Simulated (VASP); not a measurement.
# GaN in VASP: notebook

The runs below take GaN through single point, with PBE+D3(BJ).

Program: VASP 6.6.1. These are calculated values, not measurements. Logs are shortened: lines on timing, memory, paths and dates and some standing lists are left out, and cuts for length are marked.

### 1 The slab as given

The cell holds a slab with vacuum, 2 atoms: a = 3.207 Å, b = 3.207 Å, c = 28.000 Å, α = 90.00°, β = 90.00°, γ = 120.00°.

The cell was built by a generator and needn't be a form met in nature.

### 2 Single point, PBE+D3(BJ)

INCAR reads:

```
ALGO     = Normal         # electronic algorithm
DIPOL    = 0.5 0.5 0.500
EDIFF    = 1E-7           # SCF threshold, eV
ENCUT    = 520            # plane-wave cutoff, eV
GGA      = PE             # functional
IDIPOL   = 3            
ISIF     = 2              # what is computed and relaxed
ISMEAR   = 0              # smearing method
IVDW     = 12             # dispersion correction
LASPH    = True           # aspherical terms in the spheres
LCHARG   = False          # write CHGCAR
LDIPOL   = True         
LREAL    = False          # projectors in reciprocal space
LWAVE    = False          # write WAVECAR
NBANDS   = 16             # bands
NELM     = 100            # most SCF steps
PREC     = Accurate       # precision mode
SIGMA    = 0.02           # smearing width, eV
```

KPOINTS reads:

```
k-points
0
Gamma
  12 12 1
```

POSCAR reads:

```
GaN
1.0
    3.2066590652      0.0000000000      0.0000000000
   -1.6033295326      2.7770482118      0.0000000000
    0.0000000000      0.0000000000     28.0000000000
Ga N
1 1
Direct
    0.3333333333      0.6666666667      0.5000000000
    0.6666666667      0.3333333333      0.5000000000
```

Potentials or basis: VASP PAW PBE potentials, release 64 (Ga_d, N).

Run with:

```
cat potpaw_PBE.64/Ga_d/POTCAR potpaw_PBE.64/N/POTCAR > POTCAR
mpirun -np 1 vasp_std > vasp.out
```

OUTCAR:

```text
EDIFF = 1E-7
   ENCUT = 520
   GGA = PE
   ISIF = 2
   ISMEAR = 0
   IVDW = 12
   LASPH = True
   LREAL = False
   NELM = 100
   PREC = Accurate
 IVDW          = 12

 ion  position               nearest neighbor table
   1  0.333  0.667  0.500-   2 1.85   2 1.85   2 1.85
   2  0.667  0.333  0.500-   1 1.85   1 1.85   1 1.85

  LATTYP: Found a hexagonal cell.
 ALAT       =     3.2066590652
 C/A-ratio  =     8.7318294308

  Lattice vectors:

 A1 = (   3.2066590652,   0.0000000000,   0.0000000000)
 A2 = (  -1.6033295326,   2.7770482118,   0.0000000000)
 A3 = (   0.0000000000,   0.0000000000,  28.0000000000)

Analysis of symmetry for initial positions (statically):
=====================================================================
 Subroutine PRICEL returns:
 Original cell was already a primitive cell.

 Routine SETGRP: Setting up the symmetry group for a
 hexagonal supercell.

 Subroutine GETGRP returns: Found 12 space group operations
 (whereof 12 operations were pure point group operations)
 out of a pool of 24 trial point group operations.

The static configuration has the point symmetry D_3h.

Analysis of symmetry for dynamics (positions and initial velocities):
=====================================================================
 Subroutine PRICEL returns:
 Original cell was already a primitive cell.

 Routine SETGRP: Setting up the symmetry group for a
 hexagonal supercell.

 Subroutine GETGRP returns: Found 12 space group operations
 (whereof 12 operations were pure point group operations)
 out of a pool of 24 trial point group operations.

The dynamic configuration has the point symmetry D_3h.

 Subroutine INISYM returns: Found 12 space group operations
 (whereof 12 operations are pure point group operations),
 and found     1 'primitive' translations

----------------------------------------------------------------------------------------

                                     Primitive cell

  volume of cell :     249.3413

  direct lattice vectors                    reciprocal lattice vectors
     3.206659065  0.000000000  0.000000000     0.311851051  0.180047288  0.000000000
    -1.603329533  2.777048212  0.000000000     0.000000000  0.360094577  0.000000000
     0.000000000  0.000000000 28.000000000     0.000000000  0.000000000  0.035714286

  length of vectors
     3.206659065  3.206659065 28.000000000     0.360094577  0.360094577  0.035714286

  position of ions in fractional coordinates (direct lattice)
     0.333333333  0.666666667  0.500000000
     0.666666667  0.333333333  0.500000000

  ion indices of the primitive-cell ions
   primitive index   ion index
                 1           1
                 2           2

----------------------------------------------------------------------------------------

 KPOINTS: k-points

Automatic generation of k-mesh.
 Grid dimensions read from file:
 generate k-points for:   12   12    1

 Generating k-lattice:

  Cartesian coordinates                     Fractional coordinates (reciprocal lattice)
     0.025987588  0.015003941  0.000000000     0.083333333  0.000000000  0.000000000
     0.000000000  0.030007881  0.000000000     0.000000000  0.083333333  0.000000000
     0.000000000  0.000000000  0.035714286     0.000000000  0.000000000  1.000000000

  Length of vectors
     0.030007881  0.030007881  0.035714286

  Shift w.r.t. Gamma in fractional coordinates (k-lattice)
     0.000000000  0.000000000  0.000000000

 Subroutine IBZKPT returns following result:
 ===========================================

 Found     19 irreducible k-points:

 Following reciprocal coordinates:
            Coordinates               Weight
  0.000000  0.000000  0.000000      1.000000
  0.083333 -0.000000  0.000000      6.000000
  0.166667 -0.000000  0.000000      6.000000
  0.250000 -0.000000  0.000000      6.000000
  0.333333 -0.000000  0.000000      6.000000
  0.416667 -0.000000  0.000000      6.000000
[... 11 lines left out ...]
  0.333333  0.250000  0.000000     12.000000
  0.333333  0.333333  0.000000      2.000000
   k-points           NKPTS =     19   k-points in BZ     NKDIM =     19   number of bands    NBANDS=     16
   number of dos      NEDOS =    301   number of ions     NIONS =      2
   total plane-waves  NPLWV = 120960
   dimension x,y,z NGX =    24 NGY =   24 NGZ =  210
   dimension x,y,z NGXF=    48 NGYF=   48 NGZF=  420
   ions per type =               1   1
   NGX,Y,Z   is equivalent  to a cutoff of  12.44, 12.44, 12.47 a.u.
   NGXF,Y,Z  is equivalent  to a cutoff of  24.89, 24.89, 24.94 a.u.
 SYSTEM =  unknown system
   PREC   = accura    normal or accurate (medium, high low for compatibility)
   ISTART =      0    job   : 0-new  1-cont  2-samecut
   ICHARG =      2    charge: 1-file 2-atom 10-const
   ISPIN  =      1    spin polarized calculation?
   LNONCOLLINEAR =      F non collinear calculations
   LSORBIT =      F    spin-orbit coupling
   LASPH  =      T    aspherical Exc in radial PAW
   ENCUT  =  520.0 eV  38.22 Ry    6.18 a.u.   5.96  5.96 52.06*2*pi/ulx,y,z
   NELM   =    100;   NELMIN=  2; NELMDL= -5     # of ELM steps
   EDIFF  = 0.1E-06   stopping-criterion for ELM
   LREAL  =      F    real-space projection
   EDIFFG = 0.1E-05   stopping-criterion for IOM
   NSW    =      0    number of steps for IOM
   IBRION =     -1    ionic relax: 0-MD 1-quasi-New 2-CG
   NFREE  =      0    steps in history (QN), initial steepest desc. (CG)
   ISIF   =      2    stress and relaxation
   ISYM   =      2    0-nonsym 1-usesym 2-fastsym
   POTIM  = 0.5000    time-step for ionic-motion
   TEBEG  =    0.0;   TEEND  =   0.0 temperature during run
   PSTRESS=    0.0 pullay stress
   NELECT =      18.0000    total number of electrons
   NUPDOWN=      -1.0000    fix difference up-down
   EMIN   =  10.00;   EMAX   =-10.00  energy-range for DOS
   EFERMI =   0.00;   METHOD = LEGACY
   ISMEAR =     0;   SIGMA  =   0.02  broadening in eV -4-tet -1-fermi 0-gaus
   EFERMI_NEDOS =   21; number of points for ismear=-14 and -15
   IALGO  =     38    algorithm
   IMIX   =      4    mixing-type and parameters
     AMIX     =   0.40;   BMIX     =  1.00
     AMIX_MAG =   1.60;   BMIX_MAG =  1.00
  volume/ion in A,a.u.               =     124.67       841.32
  Fermi-wavevector in a.u.,A,eV,Ry     =   0.681660  1.288150  6.322081  0.464660
  Thomas-Fermi vector in A             =   1.760507
   LORBIT       =      0    0 simple, 1 ext, 2 COOP (PROOUT), +10 PAW based schemes
   GGA     = PE    functional components
   LHFCALC =     F    Hartree Fock is set to
   AEXX    =    0.0000 exact exchange contribution
   IVDW    =    12    specifies the selected vdW correction
   LEPSILON=     F    determine dielectric tensor
   LRPA    =     F    only Hartree local field effects (RPA)
 non-spin polarized calculation
 Gauss-broadening in eV      SIGMA  =   0.02
  energy-cutoff  :      520.00
  volume of cell :      249.34
 maximum number of plane-waves:      6768
 NGX is ok and might be reduce to    24
   NGX = 11   NGY = 11   NGZ =105

 dipolmoment           0.000000      0.000000      0.000000 electrons x Angstroem

 number of electron      17.9999988 magnetization

 dipolmoment           0.000000      0.000000     -0.000000 electrons x Angstroem

 Free energy of the ion-electron system (eV)
  ---------------------------------------------------
  ext. energy  EPLUGINS =         0.00000000
  ---------------------------------------------------
  free energy    TOTEN  =       -11.45445990 eV

  energy without entropy =      -11.45445990  energy(sigma->0) =      -11.45445990

 E-fermi :  -4.2414     XC(G=0):  -1.5721

 val. band max:       -4.3568409740   @ k =   0.3333   0.3333   0.0000
 cond. band min:      -2.1705724346   @ k =   0.0000   0.0000   0.0000
 fundamental gap:      2.1862685395
 Fermi energy:        -4.2413905643

 k-point     1 :       0.0000    0.0000    0.0000
  band No.  band energies     occupation
      1     -19.6393      2.00000
      2     -17.7137      2.00000
      3     -17.7137      2.00000
      4     -17.4705      2.00000
      5     -17.4705      2.00000
      6     -16.8019      2.00000
[... 8 lines left out ...]
     15       1.8644      0.00000
     16       2.1424      0.00000

 k-point     2 :       0.0833   -0.0000    0.0000
  band No.  band energies     occupation
      1     -19.5862      2.00000
      2     -17.7176      2.00000
      3     -17.6940      2.00000
      4     -17.4791      2.00000
      5     -17.4718      2.00000
      6     -16.7644      2.00000
[... 8 lines left out ...]
     15       2.0150      0.00000
     16       2.2441      0.00000

 k-point     3 :       0.1667   -0.0000    0.0000
  band No.  band energies     occupation
      1     -19.4453      2.00000
      2     -17.7215      2.00000
      3     -17.6394      2.00000
      4     -17.5023      2.00000
      5     -17.4752      2.00000
      6     -16.6465      2.00000
[... 8 lines left out ...]
     15       2.4489      0.00000
     16       2.5325      0.00000

 k-point     4 :       0.2500   -0.0000    0.0000
  band No.  band energies     occupation
      1     -19.2679      2.00000
      2     -17.7107      2.00000
      3     -17.5629      2.00000
      4     -17.5331      2.00000
      5     -17.4799      2.00000
      6     -16.4329      2.00000
[... 8 lines left out ...]
     15       2.9934      0.00000
     16       3.0812      0.00000
[... 229 lines left out ...]
 k-point    17 :       0.2500    0.2500    0.0000
  band No.  band energies     occupation
      1     -18.9717      2.00000
      2     -17.6974      2.00000
      3     -17.5737      2.00000
      4     -17.5079      2.00000
      5     -17.4228      2.00000
      6     -15.6101      2.00000
[... 8 lines left out ...]
     15       4.9857      0.00000
     16       5.0111      0.00000

 k-point    18 :       0.3333    0.2500    0.0000
  band No.  band energies     occupation
      1     -18.9264      2.00000
      2     -17.6893      2.00000
      3     -17.5775      2.00000
      4     -17.5164      2.00000
      5     -17.4102      2.00000
      6     -15.3610      2.00000
[... 8 lines left out ...]
     15       5.9906      0.00000
     16       6.0741      0.00000

 k-point    19 :       0.3333    0.3333    0.0000
  band No.  band energies     occupation
      1     -18.9069      2.00000
      2     -17.6923      2.00000
      3     -17.5750      2.00000
      4     -17.5233      2.00000
      5     -17.4095      2.00000
      6     -15.2585      2.00000
[... 8 lines left out ...]
     15       6.7795      0.00000
     16       7.1746      0.00000

------------------------ aborting loop because EDIFF is reached ----------------------------------------

 vacuum level on the upper side and lower side of the slab       (xc-potential included)        -0.011        -0.011

 Edisp (eV)   -0.17703

 E8    (eV) :    -0.0752

  FORCE on cell =-STRESS in cart. coord.  units (eV):
  Direction    XX          YY          ZZ          XY          YZ          ZX
  --------------------------------------------------------------------------------------
  -------------------------------------------------------------------------------------
  Total      -0.05820    -0.05820    -0.01104     0.00000    -0.00000    -0.00000
  in kB      -0.37396    -0.37396    -0.07097     0.00000    -0.00000    -0.00000
  external pressure =       -0.27 kB  Pullay stress =        0.00 kB

 VOLUME and BASIS-vectors are now :
 -----------------------------------------------------------------------------
  energy-cutoff  :      520.00
  volume of cell :      249.34
      direct lattice vectors                 reciprocal lattice vectors
     3.206659065  0.000000000  0.000000000     0.311851051  0.180047288  0.000000000
    -1.603329533  2.777048212  0.000000000     0.000000000  0.360094577  0.000000000
     0.000000000  0.000000000 28.000000000     0.000000000  0.000000000  0.035714286

 POSITION                                       TOTAL-FORCE (eV/Angst)
 -----------------------------------------------------------------------------------
     -0.00000      1.85137     14.00000        -0.000000      0.000000      0.000000
      1.60333      0.92568     14.00000         0.000000      0.000000      0.000000
 -----------------------------------------------------------------------------------
    total drift:                                0.000005     -0.000003     -0.000000

  FREE ENERGIE OF THE ION-ELECTRON SYSTEM (eV)
  ---------------------------------------------------
  free  energy   TOTEN  =       -11.6314893639 eV

  energy  without entropy=      -11.6314893639  energy(sigma->0) =      -11.63148936

 vacuum level on the upper side and lower side of the slab         0.927         0.927
```

Wall time 77 s (1 thread of Intel Xeon 6975P-C (Granite Rapids), shared host); peak memory 0.36 GiB.

Results:

| Property | Result |
| --- | --- |
| Free energy | -11.6315 eV |
| Band gap on the k mesh | 2.19 eV, indirect (least direct gap 2.48 eV) |
| Dispersion energy per atom | -0.089 eV |

### 3 Single point, PBE+D3(BJ)

INCAR reads:

```
SYSTEM = GaN
ALGO = Fast ; DIPOL = 0.5 0.5 0.500
EDIFF = 1E-7 ; ENCUT = 520
GGA = PE ; IDIPOL = 3
ISIF = 2 ; ISMEAR = 0
IVDW = 12 ; LASPH = .TRUE.
LCHARG = .FALSE. ; LDIPOL = .TRUE.
LREAL = .FALSE. ; LWAVE = .FALSE.
NBANDS = 16 ; NELM = 100
PREC = Accurate ; SIGMA = 0.02
```

KPOINTS reads:

```
k-points
0
G
  12 12 1
  0 0 0
```

POSCAR reads:

```
GaN
1.0
    3.2066590652      0.0000000000      0.0000000000
   -1.6033295326      2.7770482118      0.0000000000
    0.0000000000      0.0000000000     28.0000000000
Ga N
1 1
Direct
    0.3333333333      0.6666666667      0.4999999935
    0.6666666667      0.3333333333      0.5000000065
```

Potentials or basis: VASP PAW PBE potentials, release 64 (Ga_d, N).

Run with:

```
cat potpaw_PBE.64/Ga_d/POTCAR potpaw_PBE.64/N/POTCAR > POTCAR
mpirun -np 1 vasp_std > vasp.out
```

It took 67 s on 1 thread of Intel Xeon 6975P-C (Granite Rapids), shared host; peak memory 0.37 GiB.

It converged, with:

* Free energy: -11.6315 eV
* Band gap on the k mesh: 2.19 eV, indirect (least direct gap 2.48 eV)
* Dispersion energy per atom: -0.089 eV

Levels at points of the mesh, in eV from the valence-band top:
```tsv
k point	band 7	band 8	band 9	band 10	band 11	band 12
(0.00, 0.00, 0.00)	-2.59	-0.30	-0.30	2.19	4.77	5.13
(0.50, 0.00, 0.00)	-6.09	-2.09	-0.34	4.76	5.26	8.27
```

PBE gaps usually lie below the measured ones, often by a third to a half.
